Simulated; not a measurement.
All numbers below come from DFT PBE, scalar-relativistic, plane waves, PAW. All cells share a 420 eV cutoff and Γ-centred k meshes spaced at most about 0.3 Å⁻¹ (about 0.25 or finer for metals, 2π included). No spin polarisation.

Temperature and zero-point effects are left out.

Task: Order these relaxed structures of Sn5C by energy, lowest first, with the energy over the lowest of them.
1.

```
Sn C
1.0
     7.30809    0.00000    0.00000
    -3.65405    6.32900    0.00000
     0.00000    0.00000    3.32099
Sn C
5 1
Direct
  0.00000 0.74826 0.00000
  0.33333 0.66667 0.50000
  0.74826 0.00000 0.00000
  0.66667 0.33333 0.50000
  0.25174 0.25174 0.00000
  0.00000 0.00000 0.50000
```

2.

```
Sn C
1.0
     0.00000    4.32872    4.32872
     4.32872    0.00000    4.32872
     4.32872    4.32872    0.00000
Sn C
5 1
Direct
  0.62537 0.62537 0.62537
  0.12388 0.62537 0.62537
  0.62537 0.62537 0.12388
  0.62537 0.12388 0.62537
  0.25000 0.25000 0.25000
  0.00000 0.00000 0.00000
```

3.

```
Sn C
1.0
     5.88783    0.00000    0.00000
    -2.94391    5.09901    0.00000
     0.00000    0.00000    5.73144
Sn C
5 1
Direct
  0.66667 0.33333 0.00000
  0.50000 0.00000 0.50000
  0.50000 0.50000 0.50000
  0.00000 0.50000 0.50000
  0.33333 0.66667 0.00000
  0.00000 0.00000 0.00000
```

Result: 1 (0 meV/atom), 2 (650 meV/atom), 3 (692 meV/atom). Forms: cell 1 P-62m; cell 2 F-43m; cell 3 P6/mmm. Counting Sn atoms around C (those within 1.25 times the shortest such distance or 1.15 times the sum of covalent radii, 1.27 where that leaves under three; a plus sign parts nearer from farther groups; the shortest distance is added where it exceeds 1.18 times the sum of covalent radii): cell 1 has C 6; cell 2 has C 16 from 3.6 Å; cell 3 has C 6+12 from 3.4 Å. All come from invented guesses. Even the lowest of the cells shown lies +0.61 eV/atom against the elements.

C stands nearly free of neighbours here, and without spin polarisation the energy of such atoms comes out too high. Cells relaxed within their symmetry can be saddle points. Some candidate types were left out of the draw beforehand, so a known form may be missing.
